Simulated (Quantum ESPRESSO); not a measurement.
# MgS, zinc blende or diamond type, strained in the (001) plane, stepped through biaxial strain in the plane, part 2 of 6

Aim: how the results for MgS, zinc blende or diamond type, strained in the (001) plane change with biaxial strain in the plane.

Quantum ESPRESSO 7.5; plane-wave DFT, PBE, GBRV ultrasoft pseudopotentials.

So far. Step 2 (Relaxing cell and ions of the reference):  The last row is no step: it is a fresh SCF in the final cell with a new plane-wave basis, +0 meV from the row before.

The structure was built from a prototype and need not be the compound's stable phase.

### 3. Relaxing cell and ions, -4 %

What the set-up leaves free in this member is relaxed.

m0.relax.in reads:

```
&control
  prefix = 'm0.relax'
  outdir = './out'
  pseudo_dir = './pseudo'
  nstep = 40
  forc_conv_thr = 0.001
  calculation = 'vc-relax'
/
&system
  ibrav = 0
  nat = 4
  ntyp = 2
  ecutwfc = 50
  ecutrho = 250
  occupations = 'fixed'
/
&electrons
  conv_thr = 1e-10
  mixing_beta = 0.6
  electron_maxstep = 120
/
&ions
/
&cell
  cell_dofree = 'z'
  press_conv_thr = 0.3
/
ATOMIC_SPECIES
  Mg  24.3050  mg_pbe_v1.4.uspp.F.UPF
  S   32.0600  s_pbe_v1.4.uspp.F.UPF
CELL_PARAMETERS angstrom
  3.86626565280000 0.00000000000000 0.00000000000000
  0.00000000000000 3.86626565280000 0.00000000000000
  0.00000000000000 0.00000000000000 5.69506109300000
ATOMIC_POSITIONS crystal
  Mg  0.000000000000 0.000000000000 0.000000000000
  S   0.500000000000 0.000000000000 0.250000011500
  Mg  0.500000000000 0.500000000000 0.500000000000
  S   0.000000000000 0.500000000000 0.749999988500
K_POINTS automatic
  6 6 6 0 0 0
```

Started as:

```sh
$ OMP_NUM_THREADS=1 mpirun -n 4 pw.x -nk 4 -in m0.relax.in > m0.relax.out
```

What it wrote:

```text
[banner, memory and clock lines left out]
Program PWSCF v.7.5 starts
[citation notice left out]

[...]
Message from routine setup:
[...]
bravais-lattice index     =            0
     lattice parameter (alat)  =       7.3062  a.u.
     unit-cell volume          =     574.4846 (a.u.)^3
     number of atoms/cell      =            4
     number of atomic types    =            2
     number of electrons       =        32.00
     number of Kohn-Sham states=           16
     kinetic-energy cutoff     =      50.0000  Ry
     charge density cutoff     =     250.0000  Ry
     scf convergence threshold =      1.0E-10
     mixing beta               =       0.6000
     number of iterations used =            8  plain     mixing
     energy convergence thresh.=      1.0E-04
     force convergence thresh. =      1.0E-03
     press convergence thresh. =      3.0E-01
     Exchange-correlation=  SLA  PW   PBX  PBC
                           (   1   4   3   4   0   0   0)
     nstep                     =           40

[...]
PseudoPot. # 1 for Mg read from file:
     ./pseudo/mg_pbe_v1.4.uspp.F.UPF
     Pseudo is Ultrasoft, Zval = 10.0
     Generated by new atomic code, or converted to UPF format
     Using radial grid of  821 points,  7 beta functions with:
                l(1) =   0
                l(2) =   0
                l(3) =   0
                l(4) =   1
                l(5) =   1
                l(6) =   2
                l(7) =   2
     Q(r) pseudized with  8 coefficients,  rinner =    1.200   1.200   1.200
                                                       1.200   1.200

     PseudoPot. # 2 for S  read from file:
     ./pseudo/s_pbe_v1.4.uspp.F.UPF
     Pseudo is Ultrasoft + core correction, Zval =  6.0
     Generated by new atomic code, or converted to UPF format
     Using radial grid of  907 points,  6 beta functions with:
                l(1) =   0
                l(2) =   0
                l(3) =   1
                l(4) =   1
                l(5) =   2
                l(6) =   2
     Q(r) pseudized with  8 coefficients,  rinner =    1.300   1.300   1.300
                                                       1.300   1.300

     atomic species   valence    mass     pseudopotential
     Mg               10.00    24.30500     Mg( 1.00)
     S                 6.00    32.06000     S ( 1.00)

      8 Sym. Ops. (no inversion) found

[...]
number of k points=    40
[...]
Dense  grid:    38347 G-vectors     FFT dimensions: (  40,  40,  60)

     Smooth grid:    27437 G-vectors     FFT dimensions: (  36,  36,  50)

     Initial potential from superposition of free atoms

     starting charge      31.3995, renormalised to      32.0000
     Starting wfcs are   18 randomized atomic wfcs

     per-process dynamical memory:    61.4 Mb

     Self-consistent Calculation

     iteration #  1     ecut=    50.00 Ry     beta= 0.60
     Davidson diagonalization with overlap
     ethr =  1.00E-02,  avg # of iterations =  2.0

     total energy              =    -299.13208184 Ry
     estimated scf accuracy    <       0.39553010 Ry

     iteration #  2     ecut=    50.00 Ry     beta= 0.60
[...]
total energy              =    -299.25034284 Ry
     estimated scf accuracy    <       0.03565608 Ry

     iteration #  3     ecut=    50.00 Ry     beta= 0.60
[...]
total energy              =    -299.25388024 Ry
     estimated scf accuracy    <       0.00315737 Ry

     iteration #  4     ecut=    50.00 Ry     beta= 0.60
[...]
total energy              =    -299.25438970 Ry
     estimated scf accuracy    <       0.00055201 Ry

     iteration #  5     ecut=    50.00 Ry     beta= 0.60
[...]
total energy              =    -299.25453091 Ry
     estimated scf accuracy    <       0.00007753 Ry

     iteration #  6     ecut=    50.00 Ry     beta= 0.60
[...]
total energy              =    -299.25453777 Ry
     estimated scf accuracy    <       0.00000461 Ry

[...]
iteration # 10     ecut=    50.00 Ry     beta= 0.60
[...]
total energy              =    -299.25454104 Ry
     estimated scf accuracy    <       0.00000004 Ry

     iteration # 11     ecut=    50.00 Ry     beta= 0.60
[...]
total energy              =    -299.25454105 Ry
     estimated scf accuracy    <          1.7E-09 Ry

     iteration # 12     ecut=    50.00 Ry     beta= 0.60
[...]
total energy              =    -299.25454105 Ry
     estimated scf accuracy    <          4.3E-09 Ry

     iteration # 13     ecut=    50.00 Ry     beta= 0.60
[...]
End of self-consistent calculation

          k = 0.0000 0.0000 0.0000 (  3445 PWs)   bands (ev):

   -70.0490 -70.0488 -36.8284 -36.8284 -36.8272 -36.8272 -36.8228 -36.8193
    -7.9340  -6.9446   0.4311   2.5898   2.5898   3.4740   3.5936   3.5936

          k = 0.0000 0.0000 0.1131 (  3420 PWs)   bands (ev):

   -70.0490 -70.0488 -36.8283 -36.8283 -36.8273 -36.8273 -36.8225 -36.8196
    -7.8773  -7.0234   0.5835   2.6459   2.6459   3.1284   3.5115   3.5115

[...]
highest occupied level (ev):     3.5936

!    total energy              =    -299.25454105 Ry
     estimated scf accuracy    <          6.7E-11 Ry

     The total energy is the sum of the following terms:
     one-electron contribution =    -224.88135056 Ry
     hartree contribution      =     114.10627299 Ry
     xc contribution           =     -51.00551983 Ry
     ewald contribution        =    -137.47394365 Ry

     convergence has been achieved in  13 iterations

     Forces acting on atoms (cartesian axes, Ry/au):

     atom    1 type  1   force =     0.00000000    0.00000000    0.00000000
     atom    2 type  2   force =     0.00000000    0.00000000    0.00000034
     atom    3 type  1   force =     0.00000000    0.00000000    0.00000000
     atom    4 type  2   force =     0.00000000    0.00000000   -0.00000034

     Total force =     0.000000     Total SCF correction =     0.000001
     SCF correction compared to forces is large: reduce conv_thr to get better values

     Computing stress (Cartesian axis) and pressure

          total   stress  (Ry/bohr**3)                   (kbar)     P=       52.63
   0.00037561   0.00000000   0.00000000           55.25        0.00        0.00
   0.00000000   0.00037561   0.00000000            0.00       55.25        0.00
   0.00000000   0.00000000   0.00032214            0.00        0.00       47.39

     BFGS Geometry Optimization
     Energy error            =      1.5E-03 Ry
     Gradient error          =      3.4E-07 Ry/Bohr
     Cell gradient error     =      4.7E+01 kbar

     number of scf cycles    =   1
     number of bfgs steps    =   0

     enthalpy           new  =    -299.2545410527 Ry

     new trust radius        =       0.0386061904 bohr
     new conv_thr            =            1.0E-10 Ry

     new unit-cell volume =    579.11122 a.u.^3 (    85.81543 Ang^3 )
     density =      2.18134 g/cm^3

CELL_PARAMETERS (angstrom)
   3.866265653   0.000000000   0.000000000
   0.000000000   3.866265653   0.000000000
   0.000000000   0.000000000   5.740926595

ATOMIC_POSITIONS (crystal)
Mg               0.0000000000        0.0000000000        0.0000000000
S                0.5000000000        0.0000000000        0.2500000429
Mg               0.5000000000        0.5000000000        0.5000000000
S                0.0000000000        0.5000000000        0.7499999571

[...]
NEW-OLD atomic charge density approx. for the potential
     New effective cutoffs (rho, wfc):  249.97   49.99

     per-process dynamical memory:    88.7 Mb

[...]
!    total energy              =    -299.25590974 Ry
[...]
Total force =     0.000000     Total SCF correction =     0.000000
[...]
number of bfgs steps    =   1
[...]
WARNING: bfgs curvature condition failed, Theta= 0.956
     new trust radius        =       0.0576774968 bohr
[...]
!    total energy              =    -299.25750976 Ry
[...]
Total force =     0.000000     Total SCF correction =     0.000000
[...]
number of bfgs steps    =   2
[...]
new trust radius        =       0.0860024608 bohr
[...]
!    total energy              =    -299.25890742 Ry
[...]
Total force =     0.000000     Total SCF correction =     0.000000
[...]
number of bfgs steps    =   3
[...]
new trust radius        =       0.0575881665 bohr
[...]
!    total energy              =    -299.25918442 Ry
[...]
Total force =     0.000000     Total SCF correction =     0.000000
[...]
number of bfgs steps    =   4
[...]
new trust radius        =       0.0013045937 bohr
[...]
!    total energy              =    -299.25918456 Ry
[...]
Total force =     0.000000     Total SCF correction =     0.000000
[...]
Self-consistent Calculation

     iteration #  1     ecut=    50.00 Ry     beta= 0.60
     Davidson diagonalization with overlap
     ethr =  1.00E-06,  avg # of iterations =  7.8

     total energy              =    -299.16619540 Ry
     estimated scf accuracy    <       0.36813697 Ry

[...]
iteration # 11     ecut=    50.00 Ry     beta= 0.60
[...]
End of self-consistent calculation

          k = 0.0000 0.0000 0.0000 (  3581 PWs)   bands (ev):

   -70.6344 -70.6343 -37.4135 -37.4135 -37.4128 -37.4128 -37.3966 -37.3941
    -8.1710  -7.3394   0.0187   2.4004   2.4004   2.9574   3.2443   3.2443

          k = 0.0000 0.0000 0.1077 (  3597 PWs)   bands (ev):

   -70.6344 -70.6343 -37.4134 -37.4134 -37.4128 -37.4128 -37.3964 -37.3943
    -8.1229  -7.4048   0.1666   2.4482   2.4482   2.6286   3.1766   3.1766

[...]
highest occupied level (ev):     3.2515

!    total energy              =    -299.25927499 Ry
     estimated scf accuracy    <          7.6E-13 Ry

     The total energy is the sum of the following terms:
     one-electron contribution =    -228.14745886 Ry
     hartree contribution      =     115.14615928 Ry
     xc contribution           =     -50.91805949 Ry
     ewald contribution        =    -135.33991593 Ry

     convergence has been achieved in  11 iterations

     Forces acting on atoms (cartesian axes, Ry/au):

     atom    1 type  1   force =     0.00000000    0.00000000    0.00000000
     atom    2 type  2   force =     0.00000000    0.00000000   -0.00000001
     atom    3 type  1   force =     0.00000000    0.00000000    0.00000000
     atom    4 type  2   force =     0.00000000    0.00000000    0.00000001

     Total force =     0.000000     Total SCF correction =     0.000001
     SCF correction compared to forces is large: reduce conv_thr to get better values

     Computing stress (Cartesian axis) and pressure

          total   stress  (Ry/bohr**3)                   (kbar)     P=       16.57
   0.00016843   0.00000000   0.00000000           24.78        0.00        0.00
   0.00000000   0.00016843   0.00000000            0.00       24.78        0.00
   0.00000000   0.00000000   0.00000103            0.00        0.00        0.15

[...]
```

Wall time 85 s (4 MPI ranks of Arm Neoverse V1, shared host); peak memory 0.45 GiB.

Step by step:

| step | energy less that of the first step (eV) | largest force (eV/Å) | volume (Å³) |
| --- | --- | --- | --- |
| 1 | 0.0000 | 0.0000 | 85.13 |
| 2 | -0.0186 | 0.0000 | 85.82 |
| 3 | -0.0404 | 0.0000 | 86.84 |
| 4 | -0.0594 | 0.0000 | 88.39 |
| 5 | -0.0632 | 0.0000 | 89.43 |
| 6 | -0.0632 | 0.0000 | 89.45 |
| 7 | -0.0644 | 0.0000 | 89.45 |

| conventional cell, symmetrised | before | after | change |
| --- | --- | --- | --- |
| a (Å) | 3.866 | 3.866 | +0.0 % |
| b (Å) | 3.866 | 3.866 | +0.0 % |
| c (Å) | 5.695 | 5.984 | +5.1 % |
| volume (Å³/atom) | 21.28 | 22.36 | +5.1 % |

Final coordinates:

```xyz
4
Lattice="3.8663 0.0000 0.0000 0.0000 3.8663 0.0000 0.0000 0.0000 5.9842" Properties=species:S:1:pos:R:3 pbc="T T T"
Mg    0.0000    0.0000    0.0000
S     1.9331    0.0000    1.4961
Mg    1.9331    1.9331    2.9921
S     0.0000    1.9331    4.4882
```

 The last row is no step: it is a fresh SCF in the final cell with a new plane-wave basis, -1 meV from the row before.

This step gave:

* free energy: -4071.6299 eV
* valence top, on the run's zero: 3.252 eV

### 4. Self-consistent run, -4 %

The self-consistent run of this member.

m0.scf.in reads:

```
&control
  prefix = 'm0.scf'
  outdir = './out'
  pseudo_dir = './pseudo'
  calculation = 'scf'
  tprnfor = .true.
/
&system
  ibrav = 0
  nat = 4
  ntyp = 2
  ecutwfc = 40
  ecutrho = 200
  occupations = 'fixed'
  nbnd = 20
/
&electrons
  conv_thr = 1e-09
  mixing_beta = 0.6
  electron_maxstep = 120
/
ATOMIC_SPECIES
  Mg  24.3050  mg_pbe_v1.4.uspp.F.UPF
  S   32.0600  s_pbe_v1.4.uspp.F.UPF
CELL_PARAMETERS angstrom
  3.86626565300000 0.00000000000000 0.00000000000000
  0.00000000000000 3.86626565300000 0.00000000000000
  0.00000000000000 0.00000000000000 5.98422387400000
ATOMIC_POSITIONS crystal
  Mg  0.000000000000 0.000000000000 0.000000000000
  S   0.500000000000 0.000000000000 0.249999995600
  Mg  0.500000000000 0.500000000000 0.500000000000
  S   0.000000000000 0.500000000000 0.750000004400
K_POINTS automatic
  6 6 6 0 0 0
```

Started as:

```sh
$ OMP_NUM_THREADS=1 mpirun -n 4 pw.x -nk 4 -in m0.scf.in > m0.scf.out
```

What it wrote:

```text
[banner, memory and clock lines left out]
Program PWSCF v.7.5 starts
[citation notice left out]

[...]
Message from routine setup:
[...]
bravais-lattice index     =            0
     lattice parameter (alat)  =       7.3062  a.u.
     unit-cell volume          =     603.6536 (a.u.)^3
     number of atoms/cell      =            4
     number of atomic types    =            2
     number of electrons       =        32.00
     number of Kohn-Sham states=           20
     kinetic-energy cutoff     =      40.0000  Ry
     charge density cutoff     =     200.0000  Ry
     scf convergence threshold =      1.0E-09
     mixing beta               =       0.6000
     number of iterations used =            8  plain     mixing
     Exchange-correlation=  SLA  PW   PBX  PBC
                           (   1   4   3   4   0   0   0)

[...]
PseudoPot. # 1 for Mg read from file:
     ./pseudo/mg_pbe_v1.4.uspp.F.UPF
     Pseudo is Ultrasoft, Zval = 10.0
     Generated by new atomic code, or converted to UPF format
     Using radial grid of  821 points,  7 beta functions with:
                l(1) =   0
                l(2) =   0
                l(3) =   0
                l(4) =   1
                l(5) =   1
                l(6) =   2
                l(7) =   2
     Q(r) pseudized with  8 coefficients,  rinner =    1.200   1.200   1.200
                                                       1.200   1.200

     PseudoPot. # 2 for S  read from file:
     ./pseudo/s_pbe_v1.4.uspp.F.UPF
     Pseudo is Ultrasoft + core correction, Zval =  6.0
     Generated by new atomic code, or converted to UPF format
     Using radial grid of  907 points,  6 beta functions with:
                l(1) =   0
                l(2) =   0
                l(3) =   1
                l(4) =   1
                l(5) =   2
                l(6) =   2
     Q(r) pseudized with  8 coefficients,  rinner =    1.300   1.300   1.300
                                                       1.300   1.300

     atomic species   valence    mass     pseudopotential
     Mg               10.00    24.30500     Mg( 1.00)
     S                 6.00    32.06000     S ( 1.00)

      8 Sym. Ops. (no inversion) found

[...]
number of k points=    40
[...]
Dense  grid:    28791 G-vectors     FFT dimensions: (  36,  36,  54)

     Smooth grid:    20629 G-vectors     FFT dimensions: (  30,  30,  45)

     Initial potential from superposition of free atoms

     starting charge      31.3995, renormalised to      32.0000
     Starting wfcs are   18 randomized atomic wfcs +    2 random wfcs

     per-process dynamical memory:    45.6 Mb

     Self-consistent Calculation

     iteration #  1     ecut=    40.00 Ry     beta= 0.60
     Davidson diagonalization with overlap
     ethr =  1.00E-02,  avg # of iterations =  6.1

     total energy              =    -299.15828297 Ry
     estimated scf accuracy    <       0.37396615 Ry

     iteration #  2     ecut=    40.00 Ry     beta= 0.60
[...]
total energy              =    -299.25433622 Ry
     estimated scf accuracy    <       0.03371569 Ry

     iteration #  3     ecut=    40.00 Ry     beta= 0.60
[...]
total energy              =    -299.25863755 Ry
     estimated scf accuracy    <       0.00252094 Ry

     iteration #  4     ecut=    40.00 Ry     beta= 0.60
[...]
total energy              =    -299.25878847 Ry
     estimated scf accuracy    <       0.00012640 Ry

     iteration #  5     ecut=    40.00 Ry     beta= 0.60
[...]
total energy              =    -299.25880844 Ry
     estimated scf accuracy    <       0.00000164 Ry

     iteration #  6     ecut=    40.00 Ry     beta= 0.60
[...]
total energy              =    -299.25880930 Ry
     estimated scf accuracy    <       0.00000027 Ry

     iteration #  7     ecut=    40.00 Ry     beta= 0.60
[...]
total energy              =    -299.25880938 Ry
     estimated scf accuracy    <       0.00000003 Ry

     iteration #  8     ecut=    40.00 Ry     beta= 0.60
[...]
total energy              =    -299.25880938 Ry
     estimated scf accuracy    <          4.7E-09 Ry

     iteration #  9     ecut=    40.00 Ry     beta= 0.60
[...]
End of self-consistent calculation

          k = 0.0000 0.0000 0.0000 (  2607 PWs)   bands (ev):

   -70.6302 -70.6301 -37.4091 -37.4091 -37.4083 -37.4083 -37.3922 -37.3897
    -8.1708  -7.3391   0.0188   2.4006   2.4006   2.9575   3.2445   3.2445
     6.6322   7.1935   9.2316  11.0867

          k = 0.0000 0.0000 0.1077 (  2615 PWs)   bands (ev):

   -70.6302 -70.6301 -37.4090 -37.4090 -37.4084 -37.4084 -37.3920 -37.3898
    -8.1226  -7.4045   0.1667   2.4485   2.4485   2.6288   3.1768   3.1768
     7.0451   7.3584   9.3244  10.8689

[...]
highest occupied, lowest unoccupied level (ev):     3.2517    6.6322

!    total energy              =    -299.25880938 Ry
     estimated scf accuracy    <          7.6E-10 Ry

     The total energy is the sum of the following terms:
     one-electron contribution =    -228.15102420 Ry
     hartree contribution      =     115.15107228 Ry
     xc contribution           =     -50.91894154 Ry
     ewald contribution        =    -135.33991593 Ry

     convergence has been achieved in   9 iterations

     Forces acting on atoms (cartesian axes, Ry/au):

     atom    1 type  1   force =     0.00000000    0.00000000    0.00000000
     atom    2 type  2   force =     0.00000000    0.00000000   -0.00000335
     atom    3 type  1   force =     0.00000000    0.00000000    0.00000000
     atom    4 type  2   force =     0.00000000    0.00000000    0.00000335

     Total force =     0.000005     Total SCF correction =     0.000039
     SCF correction compared to forces is large: reduce conv_thr to get better values

[...]
```

Elapsed: 9.8 s, on 4 MPI ranks; peak memory 0.36 GiB.

This step gave:

* free energy: -4071.6235 eV
* conduction bottom, on the run's zero: 6.632 eV
* gap by band count: 3.380 eV

(Part 2 of 6 ends here.)

[Logs are printed without paths, hosts, clocks, repeated set-up lines and the standing remarks that a program may print on its own settings, such as how far it seeks lower states.]

[Hosts, paths, dates, database ids (printed as entryN), source tags and the programs' standing remarks are cut or masked in the printed files.]

[Maps of the electrostatic potential energy from the unnamed code leave out the sawtooth potential of an applied field or a dipole correction, so their vacuum need not be flat; planar profiles and work functions include it.]
